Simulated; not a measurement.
**SrGaSnH: settings compared**

Input:

```yaml
crystal:
  lattice:
    - [2.10431144, 3.80234244, 0.01595023]
    - [-2.21309324, 3.86514782, -0.01230223]
    - [0.03337349, 0.00248787, 5.16607884]
  atoms:
    - { symbol: H, position: [0.686338, 0.657872, 0.948413] }
    - { symbol: Sn, position: [0.333671, 0.310235, 0.450343] }
    - { symbol: Sr, position: [0.925409, 0.067455, 0.021729] }
    - { symbol: Ga, position: [0.590273, 0.735185, 0.534383] }
kpoints:
  mp_grid: { grid: [5, 5, 4], shift: [0.0, 0.5, 0.5] }
magnetization:
  spin_polarized: false
scf:
  occupations: { method: fermi_dirac }
hamiltonian:
  pseudopotentials: { kind: paw }
  xc: lda
basis:
  ecutwfc: 420
output:
  forces: true
  stress: true
  eigenvalues: true
```

The command:

```bash
dft run input.yaml --threads 1 --pin off --max-ram 2560MiB --backend cpu --events-out ev --progress --plain --runs-dir out
```

Origin of the cell: a known structure type with other elements, at an estimated volume, so it need not be a known compound.

The smearing width isn't typed, so it takes its default of 0.1 eV.

Output of this run (shortened):

```
Pseudopotentials: kind: paw
Pseudopotential: H, paw, valence charge 1, recommended cutoff 420 eV (normal), H.paw
Pseudopotential: Sn, paw, valence charge 14, recommended cutoff 420 eV (normal), Sn.paw
Pseudopotential: Sr, paw, valence charge 10, recommended cutoff 420 eV (normal), Sr.paw
Pseudopotential: Ga, paw, valence charge 13, recommended cutoff 420 eV (normal), Ga.paw
Functional definition: SPW92
  exchange = slater_x
  correlation = pw_c
Crystal: 4 atoms, lattice volume = 85.487 Å³
Basis set: ecut = 420 eV, 1683 PW (Γ)
Bands: 23, of which v1, the nominal top of the filled ones, is band 19 counted from 1 (18 counted from 0)
Symmetry: 1 space group operations
Space group: P1 (ITA 1), of the structure as read, at distance tolerance 4.4e-5 Å
k-points: 50 of 100 (time reversal used)
[… 11 lines left out …]
Initial density: superposition of atomic densities (neutral atoms: chi_scale 0, normalization atom), corrected by the library's trained network
Functional: x = slater, c = lda
SCF iter   1: F=—  HF=-13047.391345 eV  Δρ=7.58e-3  dr2=3.42e-2
SCF iter   2: F=—  HF=-13047.381895 eV  Δρ=3.07e-3  dr2=5.57e-3
SCF iter   3: F=—  HF=-13047.380378 eV  Δρ=6.50e-4  dr2=2.14e-4
SCF iter   4: F=—  HF=-13047.380358 eV  Δρ=2.11e-4  dr2=3.50e-5
SCF iter   5: F=—  HF=-13047.380338 eV  Δρ=6.50e-5  dr2=3.33e-6
SCF iter   6: F=—  HF=-13047.380337 eV  Δρ=1.72e-5  dr2=2.32e-7
SCF iter   7: F=-13047.380337 eV  HF=-13047.380337 eV  Δρ=4.02e-6  dr2=1.40e-8
SCF 1 converged in 7 iterations: F = -13047.380337 eV  dr2 = 1.40e-8
SCF converged after 7 iterations
Free energy (F): -13047.380337 eV
Harris-Foulkes:  -13047.380337 eV  (|F-HF|=4.00e-9)
Internal energy: -13047.371505 eV  (E = F + TS)
E sigma→0 (E₀):  -13047.375921 eV
Entropy (-TS):   -0.008833 eV (-2.208 meV/atom)
Fermi energy:    8.871939 eV
--- Per-component energies (eV) ---
  E_band       = -255.245030
  E_kinetic    = 566.004640
  E_local      = -3962.573334  (includes V_loc(G=0)·N_el)
  E_nonlocal   = 604.177654
  E_hartree    = 1840.644955
  E_xc         = -629.666241
  E_vxc        = -332.397837  (∫ρ·V_xc dr)
  E_paw        = -8504.483557  (= ΣΔE_a)
  E_vpaw       = -811.745144  (= ΣTr[D̂ρ^β])
  E_aug_tail   = -0.001168  (compensation charges beyond the density's cutoff)
  E_ewald      = -2963.921967
  E_core_change = 2.447514  (= ΣΔE_core)
  E_smearing   = -0.008833  (= −TS)
  Σ components = -13047.380337   (vs F -13047.380337, Δ=0.00e0)
--- Forces (eV/Å), atoms counted from 1 ---
  atom   1  H     -0.526807     0.015922    -0.453093
  atom   2  Sn    -4.291086     1.938981    -0.278364
  atom   3  Sr     0.791937    -0.014402    -0.834776
  atom   4  Ga     4.025943    -1.940511     1.566248
  max |Σ_I F_I| component: 1.49e-5 eV/Å
--- Stress (GPa, compression-positive) ---
        7.820543      -5.062528       0.997368
       -5.062527       1.086327      -2.591982
        0.997365      -2.591980      -1.813020
  P = ⅓ Tr σ = 2.3646 GPa (23.646 kbar)
```

The same input was run again with these changes:

1. `scf.lower_state_search` default → light; `scf.initial_density.chi_scale` default → 0.3
2. `basis.ecutwfc` 420 → "350 eV"; `scf.occupations.method` fermi_dirac → methfessel_paxton; `scf.occupations.width` default → 0.1
3. `scf.occupations.method` fermi_dirac → tetrahedron_uncorrected
4. `scf.algorithm` default → direct_min; `scf.occupations.method` fermi_dirac → cold; `scf.occupations.width` default → 0.3

| run | end | SCF iterations | P (GPa) | max force component (eV/Å) | gap on mesh (eV) | moment (μB) | ΔE(σ→0) (meV/atom) |
| --- | --- | --- | --- | --- | --- | --- | --- |
| base | converged | 7 | 2.36 | 4.291 | 0.42 | – | 0 |
| 1 | converged | 11 | 2.36 | 4.291 | 0.42 | – | 0.00 |
| 2 | converged | 7 | 2.38 | 4.316 | 0.41 | – | 3.32 |
| 3 | converged | 7 | 2.35 | 4.309 | 0.41 | – | -0.51 |
| 4 | converged | 10 | 2.35 | 4.298 | – | – | 0.10 |

Energies are compared only where functional, datasets, charge and starting cell are the same.

Not properties of the system: run 2 (too coarse or loose: `basis.ecutwfc` = "350 eV").

Run 2: the cutoff lies below the datasets' advice.
Run 4: the k mesh is coarse if the cell is a metal; wide smearing.

Time of the base run: 8.8 s on 1 thread of Arm Neoverse V2, on a shared host, peak memory 0.35 GiB, from the program's own first density.
